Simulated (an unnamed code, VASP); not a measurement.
EuS in VASP and in the unnamed code

```
Eu S
1.0
     0.00000    3.29967    3.29967
     3.29967    0.00000    3.29967
     3.29967    3.29967    0.00000
Eu S
1 1
Direct
  0.00000 0.00000 0.00000
  0.25000 0.25000 0.25000
```

Measurements of this composition are mostly on another form, of space group No. 225.

Alike in both runs: task relaxation of cell and atoms; functional RPBE; k mesh 5 × 5 × 5; occupations fermi-dirac, width 0.05 eV; collinear spin, ferromagnetic start.

|  | VASP | unnamed code |
| --- | --- | --- |
| version | VASP 6.6.1 | unnamed code |
| potentials or method | VASP PAW PBE potentials, release 64 (Eu, S) | unnamed-code PAW |
| plane-wave cutoff (eV) | 600 | 420 |
| valence electrons in the cell | 23 | 23 |

The unnamed code gave:

* gap on the k mesh at the Fermi level, each at its own relaxed structure (eV): 0.53
* net moment per atom (μB): 3.50
* size of the moment on the site where the two differ most (μB): 6.79
* relaxed volume (Å³/atom): 36.12
* relaxed cell length with the largest relative difference (Å): 4.675

Q: What did VASP give for the same quantities?

A: gap on the k mesh at the Fermi level, each at its own relaxed structure (eV): 0.45; net moment per atom (μB): 3.50; size of the moment on the site where the two differ most (μB): 6.62; relaxed volume (Å³/atom): 35.88; relaxed cell length with the largest relative difference (Å): 4.664.

Site moments also hang on the region over which each program counts them.

Caveats: spin-orbit coupling is left out, which moves the levels of the heavy elements; a cell with one magnetic atom can't hold antiferromagnetic order, which such compounds often take; without U or exact exchange the f levels are misplaced, which can close gaps and shift moments and volumes; the PAW data sets were made with another functional, which shifts forces and pressure a little (VASP); an odd mesh through Γ misses points on the zone boundary, where band edges often lie (VASP); odd divisions of the mesh miss points on the zone boundary, where band edges often lie, so the gap on the mesh can be too wide (unnamed code); the plane-wave basis is chosen anew once the cell has moved, so the energies of steps on either side of that aren't comparable (unnamed code). The state reached can hang on the start; a lower one may exist.

How long it took:

- unnamed code: 15 s of wall time on 2 threads of an Intel Xeon Platinum 8259CL (Skylake/Cascade Lake), started by `dft run input.yaml --threads 2 --pin off --max-ram 5632MiB --backend cpu --events-out ev --progress --plain --runs-dir out`.

Each time is that of a single run on a host shared with other jobs, which can slow it. The unnamed code's time covers its whole relaxation, of 3 steps. The unnamed code was a development build. These times show the scale of the cost.
